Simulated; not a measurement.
Theory: DFT PBE, scalar-relativistic, plane waves, PAW. Settings: cutoff 420 eV, Γ-centred meshes spaced at most about 0.3 Å⁻¹ (2π included), Gaussian smearing. No spin polarisation in the final relaxations.

Temperature and zero-point effects are left out.

Two relaxed structures of Ta₂O₅:

A. Space group P6/mmm (No. 191), hexagonal, a = 6.619 Å, c = 3.901 Å. Ta is surrounded by 5 O at 1.91–1.95 Å; around O on a site of symmetry -6m2 lie 2 Ta at 1.95 Å; O on a site of symmetry mmm is surrounded by 2 Ta at 1.91 Å.

B. Space group Amm2 (No. 38), orthorhombic, a = 3.663 Å, b = 12.412 Å, c = 5.756 Å. Ta has 4 O at 1.83–1.94 Å and 1 O at 2.06 Å; O on a site of symmetry m has 2 Ta at 1.94 Å; O on a second site of symmetry m is surrounded by 1 Ta at 1.83 Å and 1 Ta at 2.06 Å; O on a site of symmetry mm2 has 2 Ta at 1.93 Å.

Problem. Which would you expect to be lower, and how large is the difference?

Solution. B is lower, by 6 meV/atom. A has space group P6/mmm (No. 191), 21.1 Å³/atom and a gap of 2.49 eV on its mesh; B has space group Amm2 (No. 38), 18.7 Å³/atom and a gap of 3.05 eV. The denser one is the lower, and pressure would at first widen the difference. Both come from invented guesses. The part of the Crystallography Open Database at hand lists Ta2O5 in space groups No. 5, 15, 47, 49; no cell shown has one of them.

These runs have no spin–orbit coupling, which can matter for Ta. Kohn–Sham gaps at this level usually fall short of measured ones. Cells relaxed within their symmetry can be saddle points. The Amm2 cell of Ta2O5 came from shaking the P6/mmm one.

Cost: of two of the runs behind this (PBE cell relaxation; inputs of 7 atoms), the shorter needed 21 s of wall time and the longer 44 s, on one thread of AMD EPYC 7R43 (Zen 3). Launch command: `dft run input.yaml --threads 1 --pin off --max-ram 2560MiB --backend cpu --events-out ev --progress --plain --runs-dir out`. The hosts were shared, and the program was a development build.
